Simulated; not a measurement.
**O: one input, then a changed one**

The cell was built from the sc type and relaxed in the same program; it needn't be a known or the stable phase. The listed cell was then made from it by scaling, straining or moving an atom.

First run: DFT, PBE, all-electron PAW with datasets made for the crystal, scalar-relativistic.

Command: `dft run input.yaml --threads 1 --pin off --max-ram 2048MiB --backend cpu --events-out ev --progress --plain --runs-dir out` The run took 6 s on 1 thread of Arm Neoverse N1, on a shared host, peak memory 0.31 GiB.

```yaml
crystal:
  lattice:
    - [2.0234208013, 0.0, 0.0]
    - [0.0, 2.0234208013, 0.0]
    - [0.0, 0.0, 2.0234208013]
  atoms:
    - { symbol: O, position: [0.0, 0.0, 0.0] }
kpoints:
  mp_grid: { grid: [18, 18, 18] }
scf:
  occupations: { method: fermi_dirac, width: 0.03 }
hamiltonian:
  xc: pbe
  pseudopotentials: { kind: all_electron, datasets: crystal }
output:
  forces: true
  stress: true
  eigenvalues: true
  efg: { contact_densities: true }
```

Result: converged; pressure -6.24 GPa; no gap on the k mesh; 6 SCF iterations.

This is a hypothetical arrangement without O2 molecules, not solid oxygen as it is known.

The input is then changed:

```diff
@@ -18,3 +18,4 @@
   eigenvalues: true
   efg: { contact_densities: true }
+accuracy: low
```

**Question.** Predict the outcome of the changed run.

**Answer.** It was refused before any iteration. The program says:
```
Error: hamiltonian.pseudopotentials.datasets: crystal, beside a feature not held to (accuracy, as the run sets its own cutoffs) — the datasets of this kind: all_electron run are made for its crystal, and no such run has been held to what stands beside, or a reason given rules it out; change each as told or leave it out, or set another kind (and leave the keys of all_electron out)
```
